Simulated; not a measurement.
All numbers below come from DFT PBE, scalar-relativistic, plane waves, PAW. Settings: cutoff 420 eV, Γ-centred meshes spaced at most about 0.3 Å⁻¹, and about 0.25 Å⁻¹ or finer for metals (2π included), Gaussian smearing. No spin polarisation in the final relaxations.

Temperature and zero-point effects are left out. All come from trial cells, and lower structures may exist.

Question: Which of these relaxed structures of TiTeAs3 is the lowest in energy?
A. Space group P4mm (No. 99), tetragonal, a = 4.193 Å, c = 7.425 Å. Around Ti lie 4 As at 2.57 Å and 4 As at 3.05 Å; around Te lie 4 As at 2.87 Å and 1 As at 3.25 Å; As on a site of symmetry 2mm has 2 Ti at 2.57 Å, 2 Te at 2.87 Å and 6 As at 2.97–3.04 Å; As on a site of symmetry 4mm has 4 As at 3.04 Å, 4 Ti at 3.05 Å and 1 Te at 3.25 Å.
B. Space group Pm-3m (No. 221), cubic, a = 4.930 Å. Around Ti lie 6 As at 2.47 Å; Te is surrounded by 12 As at 3.49 Å; As has 2 Ti at 2.47 Å, 4 Te at 3.49 Å and 8 As at 3.49 Å.
C. Space group P-6m2 (No. 187), hexagonal, a = 4.607 Å, c = 6.052 Å. Ti is surrounded by 3 As at 2.66 Å and 6 As at 2.96 Å; around Te lie 8 As at 3.03–3.18 Å; As on a site of symmetry 3m has 1 As at 2.58 Å, 3 As at 2.96 Å, 3 Ti at 2.96 Å and 3 Te at 3.18 Å; As on a site of symmetry -6m2 is surrounded by 3 Ti at 2.66 Å, 6 As at 2.96 Å and 2 Te at 3.03 Å.
D. Space group Pmmm (No. 47), orthorhombic, a = 3.045 Å, b = 4.112 Å, c = 9.182 Å. Ti is surrounded by 6 As at 2.56–2.62 Å and 2 Ti at 3.05 Å; around Te lie 4 As at 2.85 Å and 2 Te at 3.05 Å; around As on a site of symmetry mm2 lie 1 Ti at 2.62 Å, 2 Te at 2.85 Å and 2 As at 3.05 Å; As on a site of symmetry mmm is surrounded by 4 Ti at 2.56 Å and 2 As at 3.05 Å.

Answer: D. It has space group Pmmm (No. 47); the next, A, with space group P4mm (No. 99), lies 97 meV/atom higher. Counting As atoms around Te and Ti (those within 1.25 times the shortest such distance or 1.15 times the sum of covalent radii, 1.27 where that leaves under three; a plus sign parts nearer from farther groups), the lowest has Ti 6, Te 4 and the next has Ti 4+4, Te 4+1.

These runs have no spin–orbit coupling, which can matter for Te. Cells relaxed within their symmetry can be saddle points. Some types were kept out of the candidates beforehand, so the set may lack a known form.

Run times: 4 of the runs behind this (PBE cell relaxation; inputs of 5 atoms) took 36 s to 13 min of wall time each, on one thread of Arm Neoverse V1. Launch command: `dft run input.yaml --threads 1 --pin off --max-ram 2560MiB --backend cpu --events-out ev --progress --plain --runs-dir out`. The hosts were shared, and the program was a development build.
